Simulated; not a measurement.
Method: DFT PBE, scalar-relativistic, plane waves, PAW. Several structures of Ga2P were relaxed, and the powder pattern of one of them was computed from 10° to 70° in 2θ (λ = 1.5406 Å; lines under 1 % are left out).

Cu Kα1 powder pattern (kinematic, no thermal factors).
2θ (°) (relative intensity): 11.47 (8), 23.06 (30), 34.90 (46), 36.32 (9), 36.80 (100), 38.21 (26), 40.47 (6), 43.47 (40), 47.09 (71), 47.14 (1), 51.26 (5), 55.88 (10), 59.97 (4), 65.35 (25), 66.36 (10)

Question: Which structure gives it?
A.

Space group P-4m2 (No. 115). a = 3.706 Å, b = 3.706 Å, c = 4.388 Å, α = 90.00°, β = 90.00°, γ = 90.00°
```csv
atom,site,symmetry,x,y,z
Ga,2g,2mm.,0.5000,0.0000,0.6490
P,1a,-4m2,0.0000,0.0000,0.0000
```

B.

Space group F-43m (No. 216). a = 6.256 Å, b = 6.256 Å, c = 6.256 Å, α = 90.00°, β = 90.00°, γ = 90.00°
```
atom  site  symmetry       x       y       z
  Ga    4b      -43m  0.5000  0.0000  0.0000
  Ga    4c      -43m  0.2500  0.2500  0.2500
   P    4a      -43m  0.0000  0.0000  0.0000
```

C.

Space group P6_3/mmc (No. 194). a = 2.854 Å, b = 2.854 Å, c = 15.412 Å, α = 90.00°, β = 90.00°, γ = 120.00°
```json
{"atom": "Ga", "site": "4f", "symmetry": "3m.", "x": "0.3333", "y": "0.6667", "z": "0.8458"}
{"atom": "P", "site": "2a", "symmetry": "-3m.", "x": "0.0000", "y": "0.0000", "z": "0.0000"}
```

Answer: C. Its strongest line, at 2θ = 36.80°, has d = λ/(2 sin θ) = 2.440 Å and is the (1 0 1) reflection of the conventional P6_3/mmc cell with a = 2.854 Å, c = 15.412 Å. The others have their strongest lines at 31.6° (A); 40.8° (B).

The cells needn't be stable.
